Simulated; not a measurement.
Base run

Input (lattice in Å, positions in fractions of it; a bare `kind: paw` takes the build's default datasets)
```yaml
crystal:
  lattice:
    - [3.220902, -0.014962, -0.05684]
    - [-1.623408, 2.786618, 0.040855]
    - [-0.093575, 0.023637, 5.284023]
  atoms:
    - { symbol: V, position: [0.347529, 0.317206, 0.792482], spin: 3.0 }
    - { symbol: O, position: [0.655005, 0.922678, 1.017507] }
    - { symbol: O, position: [1.014753, 0.604682, 1.566252] }
    - { symbol: Li, position: [0.685764, 0.938136, 1.436818] }
    - { symbol: Li, position: [0.97598, 0.613188, 1.162665] }
kpoints:
  mp_grid: { grid: [3, 3, 2] }
hamiltonian:
  xc: pbe
  pseudopotentials: { kind: paw }
  hubbard: { sites: [{ species: V, l: d, u_eff: 3.25 }] }
scf:
  occupations: { method: fermi_dirac, width: 0.15 }
output:
  forces: true
  stress: true
  eigenvalues: true
magnetization:
  spin_polarized: true
```

The calculation used PBE+U, plane waves, PAW datasets (generated soft set 1) (development build).

The cutoff used is 420 eV.

The stress includes the program's correction for the finite plane-wave basis.

The base run takes the build's default projectors for U.

It gives a pressure of 1.17 GPa and an rms force of 1.208 eV/Å, with a gap of 1.89 eV on the mesh.

Q: What changes with orthogonalised all-electron atomic projectors for U?

A: The pressure increases by 0.12 GPa, the forces move by 12.3 meV/Å (rms), the gap stays the same within 0.01 eV.

Q: What changes with atomic projectors for U?

A: The pressure goes up by 1.86 GPa, the forces move by 107.0 meV/Å (rms), the gap drops by 0.20 eV.

The k-mesh is coarse, so these values belong to this mesh and can lie far from the converged ones. A gap read on the mesh is an upper bound of this method's gap, since the mesh can miss a band edge. The cell is a model and need not be the structure known for this compound. With open shells the self-consistent state may not be the lowest one. Semilocal functionals give gaps that mostly lie well below measured ones.
